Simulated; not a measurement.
Method: DFT PBE, scalar-relativistic, plane waves, PAW. Settings: cutoff 420 eV, Γ-centred meshes spaced at most about 0.3 Å⁻¹, and about 0.25 Å⁻¹ or finer for metals (2π included), Gaussian smearing. No spin polarisation.

Temperature and zero-point effects are left out.

Compare these two cells of Sn5As, each relaxed at this level.

A.

```yaml
crystal:
  lattice:
    - [5.83241, 0.00000, 0.00000]
    - [-2.91621, 5.05102, 0.00000]
    - [0.00000, 0.00000, 5.33939]
  atoms:
    - { symbol: Sn, position: [0.32297, 0.00000, 0.50000] }
    - { symbol: Sn, position: [0.67704, 0.67704, 0.50000] }
    - { symbol: Sn, position: [0.00000, 0.32297, 0.50000] }
    - { symbol: Sn, position: [0.33333, 0.66667, 0.00000] }
    - { symbol: Sn, position: [0.66667, 0.33333, 0.00000] }
    - { symbol: As, position: [0.00000, 0.00000, 0.00000] }
```

B.

```yaml
crystal:
  lattice:
    - [-2.93990, 2.93990, 4.70313]
    - [2.93990, -2.93990, 4.70313]
    - [2.93990, 2.93990, -4.70313]
  atoms:
    - { symbol: Sn, position: [0.67870, 0.67870, 0.00000] }
    - { symbol: Sn, position: [0.75000, 0.25000, 0.50000] }
    - { symbol: Sn, position: [0.32130, 0.32130, 0.00000] }
    - { symbol: Sn, position: [0.42367, 0.92367, 0.50000] }
    - { symbol: Sn, position: [0.07633, 0.57633, 0.50000] }
    - { symbol: As, position: [0.00000, 0.00000, 0.00000] }
```

Problem. Which is lower in energy, and by how much?

Solution. B is lower, by 67 meV/atom. A has Sn and As ordered on hcp sites, space group P-62m (No. 189), 26.2 Å³/atom and no gap on its mesh; B has space group I-4m2 (No. 119), 27.1 Å³/atom and no gap. Counting Sn atoms around As (those within 1.25 times the shortest such distance or 1.15 times the sum of covalent radii; a plus sign parts nearer from farther groups; the shortest distance is added where it is long for a bond), A has As 12 from 3.3 Å and B has As 6+4. The lower one is the more open, so pressure narrows the difference. Even the lower one lies +0.05 eV/atom against the reference forms of the elements (uncorrected), so neither is stable at this level. Both come from invented guesses. The lowest form computed isn't among them: it has Sn and As ordered on diamond sites, space group P3m1 (No. 156), 35.4 Å³/atom and lies 23 meV/atom below the best shown.

Cells relaxed within their symmetry can be saddle points. Some structure types and database cells were kept out of the candidates from the start, so a known form may be missing.
